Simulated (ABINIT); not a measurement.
A calculation with ABINIT 10.8.3 (patched build) of TaTe (native input, structure typed inline):

run.abi

```
# Pseudopotentials
pp_dirpath "./"
pseudos "Ta.GGA_PBE-JTH.xml, Te.GGA_PBE-JTH.xml"

# Structure
acell 3.61694559 3.61694559 3.61694559 Angstrom
rprim
     1.0000000000     0.0000000000     0.0000000000
     0.0000000000     1.0000000000     0.0000000000
     0.0000000000     0.0000000000     1.0000000000
ntypat 2
znucl 73 52
natom 2
typat 1 2
xcart
     0.0000000000     0.0000000000     0.0000000000
     1.8084727950     1.8084727950     1.8084727950 Angstrom

# Plane-wave basis
ecut 517.016339 eV
pawecutdg 38.0
pawxcdev 0

# k points
kptopt 1
ngkpt 7 7 7
nshiftk 1
shiftk 0.0 0.0 0.0

# Exchange and correlation
ixc 11

# Bands and occupations
nband 14
occopt 3
tsmear 0.00183747

# SCF cycle
nstep 100
tolvrs 1.0e-9

# Output
iomode 3
prtwf 0
prteig 0
prtebands 0
enunit 2
prtden 1
prtvha 1
prtvclmb 1
prtpot 1
```

Potentials or basis: JTH PAW PBE v2.0.

Launch:

```console
$ abinit run.abi > log 2>&1
```

The cell was built by a generator and needn't be a form met in nature.

Question: Write the same calculation in another form: ASE script, structure typed inline.

Answer: As run:

File run.py:

```python
import json, os
import numpy as np
from ase.units import GPa
from ase.calculators.abinit import Abinit, AbinitProfile
from ase import Atoms

atoms = Atoms(['Ta', 'Te'],
              cell=[[3.61694559, 0.0, 0.0], [0.0, 3.61694559, 0.0], [0.0, 0.0, 3.61694559]],
              scaled_positions=[[0.0, 0.0, 0.0], [0.5, 0.5, 0.5]],
              pbc=True)

profile = AbinitProfile(command='abinit', pp_paths=[os.path.abspath('pseudos')])
params = dict(
    pps='pawxml', xc='PBE',
    ecut=517.0163,
    pawecutdg=1034.0327,
    pawxcdev=0,
    kptopt=1,
    ngkpt=[7, 7, 7],
    nshiftk=1,
    shiftk=[0.0, 0.0, 0.0],
    ixc=11,
    nband=14,
    occopt=3,
    tsmear=0.05,
    nstep=100,
    tolvrs=1e-09,
    prtwf=0,
    prtden=0,
)

atoms.calc = Abinit(profile=profile, directory='run', **params)
energy = atoms.get_potential_energy()
forces = atoms.get_forces()
stress = atoms.get_stress()
print(f'energy {energy:.6f} eV')
print('forces (eV/A)')
print(np.round(forces, 5))
print('stress (GPa, Voigt, tension positive)', np.round(stress / GPa, 4))
json.dump(dict(energy=energy, forces=forces.tolist(), stress=stress.tolist(), cell=atoms.cell.tolist(), frac=atoms.get_scaled_positions(wrap=False).tolist()), open('results.json', 'w'))
```

Potentials or basis: JTH PAW PBE v2.0.

Launch:

```bash
$ python run.py
```

Both were run:

|  | native input, structure typed inline | ASE script, structure typed inline |
| --- | --- | --- |
| Pressure | -16.0 GPa | -16.0 GPa |
| Band gap on the k mesh | none (metal or under the smearing width) | none (metal or under the smearing width) |
| Valence electrons inside the program's atomic spheres | Ta 10.29; Te 3.09 | Ta 10.29; Te 3.09 |

Keys that steer only the numerical path or the files written may differ.

Caveat: so large a pressure means that the cell lies far from this level's equilibrium, or that cutoff or potentials fall short.

Of two timed runs behind this (PBE single point; inputs of 2 atoms), the shorter needed 15 s of wall time and the longer 16 s, on one thread of Arm Neoverse V1. The hosts were shared with other jobs, which can slow a run.
